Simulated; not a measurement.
**MgZnO2: relaxed-ion elastic tensor**

All numbers below come from an electronic-structure code, DFT PBE, scalar-relativistic, plane waves, PAW. Plane waves to 420 eV; Γ-centred k mesh 10×10×6; fixed occupations. No spin polarisation.

Relaxed structure:
```xyz
4
Lattice="3.0394 0.0000 0.0000 0.0000 3.0394 0.0000 0.0000 0.0000 4.2884" Properties=species:S:1:pos:R:3 pbc="T T T"
Mg    1.5197    1.5197    2.1442
Zn    0.0000    0.0000    0.0000
O     0.0000    0.0000    2.1442
O     1.5197    1.5197    0.0000
```

The structure comes from a generated guess, relaxed at this level; another structure or a mixture of phases may lie lower.

Question: Give the relaxed-ion elastic constants (GPa, Voigt order xx yy zz yz xz xy, on the Cartesian axes of the cell above).

Answer:
```
287.8  67.5 115.3   0.0   0.0   0.0
 67.5 287.8 115.3   0.0   0.0   0.0
115.3 115.3 245.2   0.0   0.0   0.0
  0.0   0.0   0.0 108.5   0.0   0.0
  0.0   0.0   0.0   0.0 108.5   0.0
  0.0   0.0   0.0   0.0   0.0  60.5
```

Question: Is the crystal stable against homogeneous strain?

Answer: Yes: the least eigenvalue of the tensor is 60.5 GPa.

Question: And the moduli of a polycrystal (Hill averages)?

Answer: B = 157 GPa, G = 87 GPa, E = 221 GPa, ν = 0.27.

Time and hardware: the PBE elastic-constant run behind this (4 atoms in its input) took 37 s of wall time on one thread of Intel Xeon Platinum 8488C (Sapphire Rapids), with a peak memory of 0.49 GiB. Launch command: `dft run input.yaml --threads 1 --pin off --max-ram 3072MiB --backend cpu --events-out ev --progress --plain --runs-dir out`. The host was shared, and the program was a development build.
